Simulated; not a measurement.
An input:

```yaml
crystal:
  lattice:
    - [5.385475234, 0.0, 0.0]
    - [-2.692737617, 4.6639583641, 0.0]
    - [0.0, 0.0, 8.7944810571]
  atoms:
    - { symbol: Cs, position: [0.3333333333, 0.6666666667, 0.25] }
    - { symbol: Cs, position: [0.6666666667, 0.3333333333, 0.75] }
hamiltonian:
  xc: pbesol
  pseudopotentials:
    kind: paw
    paw:
      Cs: "pseudopotentials/Cs.paw"
basis:
  ecutwfc: 420
  fft_grid_basis: typed
kpoints:
  mp_grid: { grid: [11, 11, 6], shift: [0, 0, 0] }
magnetization:
  spin_polarized: false
scf:
  occupations: { method: fermi_dirac, width: 0.1 }
```

Output

```
Warning: the record states the generating functional pbe (its physics header spells it `PBE`), which answers neither for hamiltonian.xc's functional nor for the pbesol family's — results may be inconsistent (PPs are generated against a specific XC)
Engine: dft, aarch64-unknown-linux-gnu
Pseudopotentials: kind: paw
Pseudopotential: Cs, paw, valence charge 9, recommended cutoff 420 eV (normal) 
Functional definition: PBEsol
  exchange = pbesol_x
  correlation = pbesol_c
Crystal: 2 atoms, lattice volume = 220.897 Å³
Basis set: ecut = 420 eV, 4271 PW (Γ)
Bands: 13, of which v1, the nominal top of the filled ones, is band 9 counted from 1 (8 counted from 0)
Symmetry: 24 space group operations
Space group: P63/mmc (ITA 194), of the structure as read, at distance tolerance 6.0e-5 Å
k-points: 64 of 726
Non-local potential: Cs, projectors of the file, l = 0: 3, l = 1: 2, l = 2: 2, l = 3: 2
PAW form: soft (Blöchl's): semilocal exchange-correlation on the pseudo side does not see the compensation charge
PAW frozen core: Cs, regenerated for the run's functional, and the local potential with it (the file was generated under x = pbe(κ = 0.804, μ = 0.2195149727645171), c = pbe(β = 0.06672455060314922))
PAW one-centre angular grid: Cs, 194 points (default); XC on 64 Gauss nodes
Initial density: superposition of atomic densities (neutral atoms: chi_scale 0, normalization atom), corrected by the library's trained network
Initial wavefunctions: pseudopotential atomic-orbital guess
Functional: x = pbesol(κ = 0.804, μ = 0.12345679012345678), c = pbesol(β = 0.046)
SCF iter   1: F=—  HF=-11171.630638 eV  |F-HF|=—  |Δ(HF+E_count)|=         —  Δρ=4.68e-4  dr2=5.14e-4  ethr=1.77e-3  ⟨swp⟩=6.7  Hψ=5550  notcnv=0
SCF iter   2: F=—  HF=-11171.630973 eV  |F-HF|=—  |Δ(HF+E_count)|=   3.35e-4  Δρ=3.12e-4  dr2=2.70e-4  ethr=2.85e-6  ⟨swp⟩=2.5  Hψ=2037  notcnv=0
SCF iter   3: F=—  HF=-11171.631139 eV  |F-HF|=—  |Δ(HF+E_count)|=   1.66e-4  Δρ=1.09e-4  dr2=6.13e-5  ethr=1.50e-6  ⟨swp⟩=3.0  Hψ=1447  notcnv=0
SCF iter   4: F=—  HF=-11171.631165 eV  |F-HF|=—  |Δ(HF+E_count)|=   2.57e-5  Δρ=4.18e-5  dr2=1.75e-5  ethr=3.41e-7  ⟨swp⟩=2.0  Hψ=1326  notcnv=0
SCF iter   5: F=—  HF=-11171.631166 eV  |F-HF|=—  |Δ(HF+E_count)|=   1.68e-6  Δρ=1.04e-5  dr2=2.61e-7  ethr=9.74e-8  ⟨swp⟩=1.0  Hψ=844  notcnv=0
SCF iter   6: F=-11171.631167 eV  HF=-11171.631167 eV  |F-HF|=9.57e-9  |Δ(HF+E_count)|=   2.27e-7  Δρ=2.74e-6  dr2=1.28e-8  ethr=5.56e-10  ⟨swp⟩=2.3  Hψ=1714  notcnv=0
SCF 1 converged in 6 iterations: F = -11171.631167 eV  dr2 = 1.28e-8
SCF converged after 6 iterations
Free energy (F): -11171.631167 eV
Harris-Foulkes:  -11171.631167 eV  (|F-HF|=9.57e-9)
Internal energy: -11171.551049 eV  (E = F + TS)
E sigma→0 (E₀):  -11171.591108 eV
Entropy (-TS):   -0.080118 eV (-40.059 meV/atom)
Fermi energy:    2.314196 eV
--- Per-component energies (eV) ---
  E_band       = -181.808649
  E_kinetic    = 281.907997
  E_local      = -774.893746  (includes V_loc(G=0)·N_el)
  E_nonlocal   = 62.583704
  E_hartree    = 270.396319
  E_xc         = -342.565048
  E_vxc        = -248.498889  (∫ρ·V_xc dr)
  E_paw        = -9967.156826  (= ΣΔE_a)
  E_vpaw       = -43.698718  (= ΣTr[D̂ρ^β])
  E_aug_tail   = -0.000003  (compensation charges beyond the density's cutoff)
  E_ewald      = -702.111765
  E_core_change = 0.288320  (= ΣΔE_core)
  E_smearing   = -0.080118  (= −TS)
  E_closure    = -0.000000  (closes the sum)
  Σ components = -11171.631167   (vs F -11171.631167, Δ=0.00e0)
```

The run behind this (2 atoms in its input) took 6.2 s of wall time on 2 threads (processor not recorded). The program was a development build.
